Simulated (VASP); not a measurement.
A run of VASP 6.6.1 is set up as follows.

INCAR

```
SYSTEM = SiS2
  ALGO = Normal
  DIPOL = 0.5 0.5 0.294
  EDIFF = 1E-6
  ENCUT = 520
  GGA = PE
  IDIPOL = 3
  ISIF = 2
  ISMEAR = 0
  LASPH = .True.
  LCHARG = .True.
  LDIPOL = .True.
  LELF = .True.
  LREAL = .False.
  LVACPOTAV = .True.
  LVHAR = .True.
  LWAVE = .False.
  NBANDS = 15
  NELM = 100
  PREC = Accurate
  SIGMA = 0.1
```

The input KPOINTS:

```
k-points
0
Gamma
  6 6 1
  0 0 0
```

File POSCAR:

```
SiS2
1.0
    4.4424731877      0.0000000000      0.0000000000
   -2.2212365938      3.8472946361      0.0000000000
    0.0000000000      0.0000000000     23.8000000000
Si S
1 2
Direct
    0.0000000000      0.0000000000      0.2941176471
    0.3333333333      0.6666666667      0.2941176471
    0.6666666667      0.3333333333      0.2941176471
```

Potentials or basis: VASP PAW PBE potentials, release 64 (Si, S).

Run with:

```bash
$ cat potpaw_PBE.64/Si/POTCAR potpaw_PBE.64/S/POTCAR > POTCAR
$ mpirun -np 1 vasp_std > vasp.out
```

**Question.** Estimate the work function of the lower face.

**Answer.** 4.65 eV.

**Question.** Estimate the work function of the upper face.

**Answer.** 4.65 eV.

The PBE single point behind this (3 atoms in its input) took 86 s of wall time on one MPI rank of Intel Xeon Platinum 8488C (Sapphire Rapids). The host was shared with other jobs, which can slow a run.
